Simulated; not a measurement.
# LaAl3N2, before and after

The cell of LaAl3N2 is invented: random cell by space group and Wyckoff sites (Fmm2, No. 42). Lengths were set from tabulated atomic sizes, so they are only a guess.

start:

Space group Fmm2 (No. 42). a = 5.681 Å, b = 6.716 Å, c = 11.894 Å, α = 90.00°, β = 90.00°, γ = 90.00°
```json
{"atom": "La", "site": "4a", "symmetry": "mm2", "x": "0.0000", "y": "0.0000", "z": "0.8888"}
{"atom": "Al", "site": "8b", "symmetry": "..2", "x": "0.2500", "y": "0.7500", "z": "0.6413"}
{"atom": "Al", "site": "4a", "symmetry": "mm2", "x": "0.5000", "y": "0.0000", "z": "0.8026"}
{"atom": "N", "site": "4a", "symmetry": "mm2", "x": "0.0000", "y": "0.0000", "z": "0.5340"}
{"atom": "N", "site": "4a", "symmetry": "mm2", "x": "0.5000", "y": "0.0000", "z": "0.5768"}
```

The calculation used DFT PBE, scalar-relativistic, plane waves, PAW. Cutoff 420 eV, Gaussian smearing, Γ-centred meshes. Cell and atoms relax first on a coarse mesh, the cell is then made exact in the group found at 0.06 to 0.08 Å, and last on a converged mesh; the steps can't lower the symmetry of their start. No spin polarisation.

end:

Space group I4mm (No. 107). a = 3.971 Å, b = 3.971 Å, c = 12.169 Å, α = 90.00°, β = 90.00°, γ = 90.00°
```csv
atom,site,symmetry,x,y,z
La,2a,4mm,0.0000,0.0000,0.1307
Al,4b,2mm.,0.0000,0.5000,0.3793
Al,2a,4mm,0.5000,0.5000,0.2260
N,2a,4mm,0.0000,0.0000,0.3915
N,2a,4mm,0.5000,0.5000,0.4083
```

The symmetry goes from Fmm2 (No. 42) to I4mm (No. 107). The volume per atom shrinks by 15.4 %, from 18.9 to 16.0 Å³. The shortest distance goes from 2.24 Å (La–N) to 1.99 Å (Al–N). The end is written in a standard setting, so origin, axes and order of atoms can differ from the start's.

```yaml
Volume_per_atom: 15.99 Å³
Density: 4.29 g/cm³
Formation_energy: −0.50 eV/atom
Gap_on_the_12×12×12_mesh_of_the_6-atom_cell: 0 eV (a metal)
```

Energies over the elements count from the elements' standard structures at the same level (N₂ as a molecule), with no fitted energy shifts.

The last run used Gaussian smearing of 0.10 eV. Symmetry constrained the relaxation, so the result can be a saddle point. Another cell of the same search, in P3m1, lies 210 meV/atom lower, so this cell isn't the stable form at this level.

Timing: 3 of the runs behind this (PBE cell relaxation; inputs of 6 atoms) took 18 to 61 s of wall time each, on one thread of AMD EPYC 9R45 (Zen 5). Launch command: `dft run input.yaml --threads 1 --pin off --max-ram 2560MiB --backend cpu --events-out ev --progress --plain --runs-dir out`. The hosts were shared, and the program was a development build.
